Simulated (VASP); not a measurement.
Set up this calculation in VASP 6.6.1, as the native input.

- Task: single point
- Functional: r2SCAN
- Potentials or basis: VASP PAW PBE potentials, release 64 (Cu, Cl)
- Cutoff: 520 eV
- k mesh: 8 × 8 × 8
- Occupations: gaussian, width 0.01 eV
- Spin: no spin polarisation
- Dipole correction: no
- Further INCAR settings: ALGO = Normal; EDIFF = 1e-07; NBANDS = 16

Crystal: CuCl.

```xyz
2
Lattice="0.0257 2.6788 2.6788 2.6788 0.0257 2.6788 2.7045 2.7045 0.0000" Properties=species:S:1:pos:R:3 pbc="T T T"
Cu    0.0000    0.0000    0.0181
Cl    1.3522    1.3522    1.3213
```

The cell was built by a generator and needn't be a form met in nature.

The cell isn't the ideal one: shear_xy strain +1.9%.

These files were run (other wordings do the same):

POSCAR

```
CuCl
1.0
    0.0257160593      2.6787561796      2.6787561796
    2.6787561796      0.0257160593      2.6787561796
    2.7044722389      2.7044722389      0.0000000000
Cu Cl
1 1
Direct
    0.0033770555      0.0033770555     -0.0033770555
    0.2466229445      0.2466229445      0.2533770555
```

INCAR.step1

```
ALGO = Normal ; EDIFF = 1E-4
ENCUT = 520 ; GGA = PE
ISMEAR = 0 ; LASPH = T
LCHARG = F ; LREAL = F
LWAVE = T ; NBANDS = 16
NELM = 100 ; PREC = Accurate
SIGMA = 0.01
```

INCAR.step2

```
ALGO = Normal ; EDIFF = 1E-7
ENCUT = 520 ; ISIF = 2
ISMEAR = 0 ; ISTART = 1
LASPH = T ; LCHARG = F
LMIXTAU = T ; LREAL = F
LWAVE = F ; METAGGA = R2SCAN
NBANDS = 16 ; NELM = 100
PREC = Accurate ; SIGMA = 0.01
```

KPOINTS

```
k-points
0
Gamma
  8 8 8
```

Potentials or basis: VASP PAW PBE potentials, release 64 (Cu, Cl).

Run with:

```sh
$ cat potpaw_PBE.64/Cu/POTCAR potpaw_PBE.64/Cl/POTCAR > POTCAR
$ cp INCAR.step1 INCAR
$ mpirun -np 1 vasp_std > vasp.out
$ cp INCAR.step2 INCAR
$ mpirun -np 1 vasp_std > vasp.out
```

It gave:

- Pressure: 0.1 GPa
- Band gap on the k mesh: 0.93 eV, direct

Caveat: the PAW data sets were made with another functional, which shifts forces and pressure a little.

It took 88 s on 1 thread of Intel(R) Xeon(R) 6975P-C (Granite Rapids), with other jobs on the host, peak memory 0.19 GiB.
